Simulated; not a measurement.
MgZrN2, ordered on the rocksalt lattice (R-3m) with 4 atoms a cell, relaxed with r2SCAN. It is trigonal, R-3m (No. 166); conventional cell a = 3.214 Å, c = 15.384 Å, 11.47 Å³ an atom. Mg is surrounded by 6 N at 2.29 Å; Zr is surrounded by 6 N at 2.22 Å; N is surrounded by 3 Zr at 2.22 Å and 3 Mg at 2.29 Å.

The axes x, y and z are those of this cell:
```yaml
crystal:
  lattice:
    - [1.60679, 0.92768, 5.12784]
    - [-1.60679, 0.92768, 5.12784]
    - [0.00000, -1.85536, 5.12784]
  atoms:
    - { symbol: Mg, position: [0.00000, 0.00000, 0.00000] }
    - { symbol: Zr, position: [0.50000, 0.50000, 0.50000] }
    - { symbol: N, position: [0.24612, 0.24612, 0.24612] }
    - { symbol: N, position: [0.75388, 0.75388, 0.75388] }
```

Unstrained: PBE gives an indirect gap of 1.072 eV, from Γ to F; the least direct gap is 2.076 eV at F. r2SCAN gives an indirect gap of 1.454 eV, from Γ to F; the least direct gap is 2.488 eV at F. The HSE06 gap is indirect, 2.042 eV (Γ to F), below the direct gap of 3.177 eV at F. Meshes: PBE 10×10×10, r2SCAN 10×10×10, HSE06 6×6×6. Strains are changes of length per length. After each strain the atoms were relaxed again with r2SCAN within the symmetry that the strain leaves, so tilts or polar shifts that break it weren't tested; points keep the names that they have in the unstrained zone. All values are calculated for a non-magnetic cell, which may be hypothetical.

(1) Apply uniaxial -2.67 % along x, other directions held. How far does the gap move, against the unstrained cell?

(2) Apply uniaxial +3.05 % along z, other directions held. How far does the gap move, against the unstrained cell?

Results:

(1) PBE: the gap goes from 1.072 to 0.863 eV (-0.209 eV); with r2SCAN the top three valence levels at Γ, grouped 2+1 from the top over 107 meV, become 1+1+1 over 273 meV. r2SCAN: the gap goes from 1.454 to 1.238 eV (-0.216 eV). HSE06: the gap goes from 2.042 to 1.829 eV (-0.213 eV). The r2SCAN energy rises by 12.0 meV an atom.

(2) PBE: the gap goes from 1.072 to 1.009 eV (-0.063 eV); with r2SCAN the top three valence levels at Γ, grouped 2+1 from the top over 107 meV, become 2+1 over 324 meV. r2SCAN: the gap goes from 1.454 to 1.386 eV (-0.068 eV). HSE06: the gap goes from 2.042 to 1.972 eV (-0.070 eV). The r2SCAN energy rises by 11.6 meV an atom.

The splittings at Γ are without spin-orbit coupling, which regroups them where it is of like size or larger.

Wall-clock times with 4 atoms in the input: PBE single point (3 runs), 1.5 to 3.6 s each; r2SCAN single point (3 runs), 4 to 8.2 s each; HSE06 single point (3 runs), 53 to 73 s each. They ran on 2 to 4 threads (processor not recorded). Launch command of the longest: `dft run input.yaml --threads 2 --pin off --max-ram 2211MiB --backend cpu --events-out ev --progress --plain --runs-dir out`. This isn't a like-for-like benchmark. The program was a development build.
